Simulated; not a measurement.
A free-standing 2H monolayer of SiO2, relaxed with r2SCAN: 9 runs, each a construction of maximally localised Wannier functions. The sheet's in-plane cell has a = 2.599 Å, b = 2.599 Å (γ = 120.0°), and its outermost atoms lie 2.14 Å apart along the normal. Si is surrounded by 6 O at 1.84 Å; O is surrounded by 3 Si at 1.84 Å. No magnetic order. The prototype was imposed, so other structures may be more stable.

```
Si O
1.0
     2.59897    0.00000    0.00000
    -1.29949    2.25077    0.00000
     0.00000    0.00000   28.12908
Si O
1 2
Direct
  0.33333 0.66667 0.31995
  0.66667 0.33333 0.35799
  0.66667 0.33333 0.28191
```
Periodic in the plane only; c spans the vacuum.

Windows count from the top of the filled bands; a dash means that no such window was set (without an outer window there is no disentanglement). Rows marked drawn have settings drawn at random (some not listed).

| functional | SCF mesh | trial orbitals | functions | mesh | window (eV) | frozen (eV) | settings | Ω total (Å²) | Ω invariant (Å²) | largest spread (Å²) | least projectability | interpolation miss of the model's filled bands (eV, to the nearest computed level) |
| --- | --- | --- | --- | --- | --- | --- | --- | --- | --- | --- | --- | --- |
| PBE | 9×9×1 | O s, O p | 8 | 9×9×1 | – | – | chosen | 5.09 | 4.38 | 0.67 | 0.81 | 0.009 |
| PBE | 9×9×1 | O s, O p | 8 | 6×6×1 | – | – | chosen | 4.98 | 4.26 | 0.65 | 0.81 | 0.044 |
| PBE | 9×9×1 | O s, O p | 8 | 12×12×1 | – | – | chosen | 5.14 | 4.43 | 0.67 | 0.81 | 0.001 |
| PBE | 9×9×1 | O p | 6 | 9×9×1 | – | – | chosen | 5.45 | 5.40 | 0.96 | 0.59 | 0.009 |
| r2SCAN | 9×9×1 | O s, O p | 8 | 9×9×1 | – | – | chosen | 4.95 | 4.25 | 0.65 | 0.82 | 0.007 |
| r2SCAN | 9×9×1 | O p | 6 | 9×9×1 | – | – | chosen | 5.28 | 5.24 | 0.92 | 0.62 | 0.007 |
| PBE+SOC | 9×9×1 | O s, O p | 16 | 9×9×1 | – | – | chosen | 10.19 | 8.77 | 0.67 | 0.81 | – |
| PBE+SOC | 9×9×1 | O p | 12 | 9×9×1 | – | – | chosen | 10.89 | 10.80 | 0.96 | 0.59 | – |
| PBE | 9×9×1 | O s, O p (loose tolerance) | 8 | 9×9×1 | – | – | drawn | 5.09 | 4.38 | 0.67 | 0.81 | 0.009 |

For O s, O p with PBE the spread goes 4.98 Å² (6×6×1), 5.09 Å² (9×9×1), 5.14 Å² (12×12×1): finite differences on a coarse mesh understate it.

Only the levels marked +SOC include spin-orbit coupling.

Run times: 9 timed runs behind this (inputs of 3 atoms) took 2.1 to 9.5 s of wall time each (median 2.8 s), on 4 threads of Intel Xeon Platinum 8488C (Sapphire Rapids). Launch command: `dft run input.yaml --threads 4 --pin off --max-ram 5529MiB --backend cpu --events-out ev --progress --plain --runs-dir out`. The hosts were shared with other jobs. The program was a development build.
